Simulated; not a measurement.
YNi2: reading a single point

```
Ni Y
1.0
     5.15362    0.00000    0.00000
     2.57732   -4.58920    0.00000
     0.00000    0.00000   14.59908
Ni Y
4 2
Direct
  0.88418 0.90165 0.24354
  0.74586 0.74358 0.09485
  0.38714 0.93001 0.22918
  0.91236 0.41826 0.23850
  0.05420 0.03002 0.04682
  0.35995 0.39621 0.12008
```

Level: PBE, collinear spin; 420 eV; 4×4×1 Γ-centred mesh; fermi-dirac occupations (width 0.1 eV); the program, fixed geometry.

The state carries no moments; the state need not be the lowest.

(1) Metal or insulator?

(2) Give the Bader charges.

(3) Where is the largest force?

(4) What is the formation energy?

(5) What do density and ELF say about some of the short contacts?

Origin: a slab in vacuum, so it need not be a known compound. Caveats: the exchange-correlation potential is rough where the density is thin; the k mesh is coarse if the cell is a metal; atoms or cell far from equilibrium; stress is the mean over slab and vacuum.

Answers

(1) It is a metal, with about 5.5 states/eV a cell as the mean within 0.25 eV of the Fermi level, mostly Ni d (73 %) and Y d (13 %).

(2) Bader charges in e: Y +1.14 to +1.26, Ni -1.25 to -0.32. In the mean Y gives up most and Ni takes most.

(3) The largest is on Y6: 2.50 eV/Å, components (0.53, 0.34, 2.42). It makes 112° with the line to a nearest neighbour, Ni2 at 2.80 Å.

(4) 0.57 eV an atom against the elements' usual phases (free molecules for gases, crystals otherwise, with no correction for O₂ or N₂), so at this geometry it isn't bound against them. Relaxing would lower it.

(5) Ni–Ni at 2.48 Å: least valence density 0.32 e/Å³ and ELF 0.27 there. Ni–Y at 2.76 Å: least valence density 0.27 e/Å³ and ELF 0.25 there. Y–Y at 3.10 Å: least valence density 0.13 e/Å³ and ELF 0.08 there. Both are smooth PAW fields, read partly inside the augmentation spheres.

Cost: the run behind this (6 atoms in its input) took 2.6 min on one thread (processor not recorded). The program was a development build.
